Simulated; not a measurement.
## YScO$_{3}$: computed properties

All numbers below come from DFT PBE, scalar-relativistic, plane waves, PAW.

Cutoff 420 eV; k points 6×6×6 on the computed 10-atom cell (Γ-centred); Gaussian smearing, width 0.02 eV; no spin polarisation.

The structure is relaxed at this level of theory with its symmetry kept, and needn't be the ground state of this composition.

```cif
data_structure
_symmetry_space_group_name_H-M 'R3c:H'
_symmetry_Int_Tables_number 161
_cell_length_a 5.5863
_cell_length_b 5.5863
_cell_length_c 14.5252
_cell_angle_alpha 90.000
_cell_angle_beta 90.000
_cell_angle_gamma 120.000
_cell_volume 392.56
loop_
_atom_site_label
_atom_site_type_symbol
_atom_site_symmetry_multiplicity
_atom_site_Wyckoff_symbol
_atom_site_fract_x
_atom_site_fract_y
_atom_site_fract_z
_atom_site_occupancy
Y1 Y 6 a 0.66667 0.33333 0.19684 1
Sc1 Sc 6 a 0.33333 0.66667 0.31195 1
O1 O 18 b 0.70195 0.05754 0.08040 1
```

| Item | Value |
| --- | --- |
| Space group | R3c (No. 161) |
| Volume per atom | 13.09 Å³ |
| Formation energy from the elements' standard states (uncorrected) | -3.523 eV/atom |
| Kohn–Sham band gap | 4.57 eV |
| Orbital (Löwdin) character of the top 1 eV of the valence band | O 2p 91 % |
| Orbital (Löwdin) character of the lowest 1 eV of the conduction band | Sc 3d 70 %, Y 4d 18 %, O 2p 8 % |
| Bader charge by site (e) | Y (2 in the cell) 2.16, Sc (2 in the cell) 2.01, O (6 in the cell) -1.39 |

The cell was found from a structure generator's guess, not taken from experiment. Kohn–Sham gaps at this level usually fall short of measured ones. Löwdin shares on free-atom orbitals overweight diffuse shells in the empty bands.

Wall-clock times with 10 atoms in the input, where recorded: PBE cell relaxation, 73 s; PBE single point, 4.8 min. They ran on one thread of AMD EPYC 7R43 (Zen 3). Launch command: `dft run input.yaml --threads 1 --pin off --max-ram 2560MiB --backend cpu --events-out ev --progress --plain --runs-dir out`. The times give a sense of scale, and aren't a controlled comparison. The hosts were shared with other jobs. The program was a development build.
